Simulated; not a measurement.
Method: DFT PBE, scalar-relativistic, plane waves, PAW. Several structures of Sb₂O were relaxed, and the powder pattern of one of them was computed from 10° to 70° in 2θ (λ = 1.5406 Å; lines under 1 % are left out).

Cu Kα1 powder pattern (kinematic, no thermal factors).
2θ (°) (relative intensity): 19.11 (3), 27.16 (75), 30.44 (20), 31.73 (9), 34.62 (100), 38.78 (34), 42.24 (1), 50.08 (4), 50.95 (8), 52.95 (43), 56.01 (8), 57.90 (11), 58.68 (14), 59.18 (6), 59.74 (1), 63.33 (7), 65.82 (1), 66.29 (12), 67.54 (8), 68.00 (4)

Question: Which structure gives it?
A. Space group P4_2/mnm (No. 136), tetragonal, a = 6.562 Å, c = 3.120 Å. Sb is surrounded by 1 O at 2.04 Å; around O lie 2 Sb at 2.04 Å.
B. Space group P6_3/mmc (No. 194), hexagonal, a = 4.194 Å, c = 8.592 Å. Sb has 4 Sb at 2.74–2.88 Å and 3 O at 2.78 Å; O has 6 Sb at 2.78 Å.
C. Space group P-4m2 (No. 115), tetragonal, a = 3.139 Å, c = 6.430 Å. Sb has 2 O at 2.33 Å; around O lie 4 Sb at 2.33 Å.

Answer: A. Its strongest line, at 2θ = 34.62°, has d = λ/(2 sin θ) = 2.589 Å and is the (1 1 1) reflection of the conventional P4_2/mnm cell with a = 6.562 Å, c = 3.120 Å. The others have their strongest lines at 40.1° (B); 31.7° (C).

The cells needn't be stable.
